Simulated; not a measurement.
All numbers below come from DFT PBE, scalar-relativistic, plane waves, PAW. All cells share a 420 eV cutoff and Γ-centred k meshes spaced at most about 0.3 Å⁻¹ (about 0.25 or finer for metals, 2π included). No spin polarisation.

All energies are static (0 K, no zero-point motion).

Compare these two cells of Rb3Sr3Pb2, each relaxed at this level.

A.

```cif
data_structure
_symmetry_space_group_name_H-M 'P-6m2'
_symmetry_Int_Tables_number 187
_cell_length_a 8.1873
_cell_length_b 8.1873
_cell_length_c 6.2959
_cell_angle_alpha 90.000
_cell_angle_beta 90.000
_cell_angle_gamma 120.000
_cell_volume 365.48
loop_
_atom_site_label
_atom_site_type_symbol
_atom_site_symmetry_multiplicity
_atom_site_Wyckoff_symbol
_atom_site_fract_x
_atom_site_fract_y
_atom_site_fract_z
_atom_site_occupancy
Rb1 Rb 3 k 0.97547 0.48773 0.50000 1
Sr1 Sr 3 j 0.69102 0.84551 0.00000 1
Pb1 Pb 1 b 0.00000 0.00000 0.50000 1
Pb2 Pb 1 e 0.66667 0.33333 0.00000 1
```

B.

```cif
data_structure
_symmetry_space_group_name_H-M 'Pmmm'
_symmetry_Int_Tables_number 47
_cell_length_a 6.0581
_cell_length_b 6.3108
_cell_length_c 9.9058
_cell_angle_alpha 90.000
_cell_angle_beta 90.000
_cell_angle_gamma 90.000
_cell_volume 378.71
loop_
_atom_site_label
_atom_site_type_symbol
_atom_site_symmetry_multiplicity
_atom_site_Wyckoff_symbol
_atom_site_fract_x
_atom_site_fract_y
_atom_site_fract_z
_atom_site_occupancy
Rb1 Rb 2 t 0.50000 0.50000 0.25028 1
Rb2 Rb 1 g 0.00000 0.50000 0.50000 1
Sr1 Sr 1 e 0.00000 0.50000 0.00000 1
Sr2 Sr 1 d 0.50000 0.00000 0.50000 1
Sr3 Sr 1 b 0.50000 0.00000 0.00000 1
Pb1 Pb 2 q 0.00000 0.00000 0.19776 1
```

Question: Which would you expect to be lower, and how large is the difference?

Answer: A is lower, by 29 meV/atom. A has space group P-6m2 (No. 187), 45.7 Å³/atom and no gap on its mesh; B has space group Pmmm (No. 47), 47.3 Å³/atom and no gap. Counting all near atoms (those within 1.25 times the shortest distance at each site; a plus sign parts nearer from farther groups; a slash parts the counts of unlike sites), A has Rb 12, Sr 12, Pb 12 and B has Rb 12/4+8, Sr 4+8/8+4/12+2, Pb 13. The denser one is the lower, and pressure would at first widen the difference. In A, around Rb lie 2 Rb at 3.79 Å, 2 Pb at 3.83 Å, 4 Sr at 4.04 Å, 2 Pb at 4.10 Å and 2 Rb at 4.39 Å; Sr has 2 Sr at 3.79 Å, 2 Pb at 3.84 Å, 4 Rb at 4.04 Å, 2 Pb at 4.10 Å and 2 Sr at 4.39 Å; Pb on its first site has 6 Sr at 3.84 Å and 6 Rb at 4.10 Å; 1 more site not described. In B, Rb on a site of symmetry mm2 has 2 Rb at 3.91 Å, 6 Sr at 3.91–4.01 Å, 4 Pb at 4.40 Å and 2 Rb at 4.95–4.96 Å; Sr on its first site has 4 Pb at 3.71 Å, 4 Rb at 3.91 Å, 4 Sr at 4.37 Å and 2 Rb at 4.95 Å; around Pb lie 4 Sr at 3.61–3.71 Å, 1 Pb at 3.92 Å, 2 Sr at 4.26 Å and 6 Rb at 4.35–4.40 Å; 3 more sites not described. Both come from invented guesses. The lowest form computed isn't among them: it has space group P-62m (No. 189), 53.0 Å³/atom and lies 14 meV/atom below the best shown.

The k mesh leaves some 4 meV/atom of noise in the energy of each metallic cell. Spin–orbit coupling, which can matter for Pb, is left out. Cells relaxed within their symmetry can be saddle points. Some structure types and database cells were kept out of the candidates from the start, so a known form may be missing.
